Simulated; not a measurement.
This run works on a proposed trial structure, not on a known crystal.

Input and command of a plane-wave DFT calculation:

```yaml
crystal:
  lattice:
    - [2.8605251152, 0.0, 0.0]
    - [0.0, 2.8605251152, 0.0]
    - [0.0, 0.0, 8.152700508]
  atoms:
    - { symbol: Ru, position: [0.0, 0.0, 0.0] }
    - { symbol: Pt, position: [0.5, 0.5, 0.7644375906] }
    - { symbol: Pt, position: [0.0, 0.0, 0.5] }
    - { symbol: Pt, position: [0.5, 0.5, 0.2355624094] }
basis:
  ecutwfc: 420
kpoints:
  mp_grid: { grid: [12, 12, 6] }
hamiltonian:
  xc: pbe
scf:
  occupations: { method: gaussian, width: 0.1 }
output:
  forces: true
  stress: true
  eigenvalues: true
relax:
  adjacent_minimum: "off"
  f_tol: 0.01
  max_steps: 30
  cell: { stress_tol: 0.1, fix: [volume] }
```

```bash
dft run input.yaml --threads 1 --pin off --max-ram 2560MiB --backend cpu --events-out ev --progress --plain --runs-dir out
```

Processor: Intel(R) Xeon(R) Platinum 8259CL CPU @ 2.50GHz (Skylake/Cascade Lake), 1 thread, on a host shared with other jobs.

Q: How long does it run, and how much memory does it take?

A: About 69 s, peak memory 0.58 GiB. It solves 42 bands at 112 k points (after reduction by symmetry) with about 1303 plane waves, in 28 SCF iterations over 4 ionic steps.
